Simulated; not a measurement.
## Zr₃N₄: Field gradients at the nuclei

The cell is a structure deposited in the COD whose atoms were relaxed with PBE, the cell held.

Space group I-43d (No. 220); a = 6.7400 Å.

```
site  Wyckoff  site symmetry       x       y       z
  Zr      12a           -4..  0.3750  0.0000  0.2500
   N      16c            .3.  0.0687  0.0687  0.0687
```

One atom of each set is listed; the run and its k-mesh use a cell of 14 atoms with edges of 5.84, 5.84, 5.84 Å.

Computed with an electronic-structure code: DFT, r2SCAN, plane waves and PAW, scalar-relativistic, 500 eV cutoff, Γ-centred 6×6×6 k-points, Fermi–Dirac smearing 0.02 eV.

V_zz is the principal component of the electric field gradient with the largest magnitude, η = (V_xx − V_yy)/V_zz and C_Q = eQV_zz/h. ν_Q = 3|C_Q|/[2I(2I − 1)].

⁹¹Zr: I = 5/2, Q = -176.0 mb; ¹⁴N: I = 1, Q = 20.44 mb. Quadrupole moments are those of Pyykkö's year-2017 table.

| site | atoms | first shell | C_Q (MHz) | η | ν_Q (MHz) |
| --- | --- | --- | --- | --- | --- |
| Zr | 6 | 8 N at 2.23–2.44 Å | -43.0 | 0.00 | 6.45 |
| N | 8 | 6 Zr at 2.23–2.44 Å | 0.302 | 0.00 | 0.453 |

An axis of threefold or higher order runs through Zr and N, so V_zz lies along it and η is zero.

Without spin–orbit coupling (the program notes it for Zr) the gradients can shift by some per cent, and by up to a factor of two, as the program warns.

Cost: the run behind this (14 atoms in its input) needed 14 s of wall time on 4 threads of Intel Xeon Platinum 8259CL (Skylake/Cascade Lake), with a peak memory of 0.99 GiB. Launch command: `dft run input.yaml --threads 4 --pin off --max-ram 8192MiB --backend cpu --events-out ev --progress --plain --runs-dir out`. The host was shared, and the program was a development build.
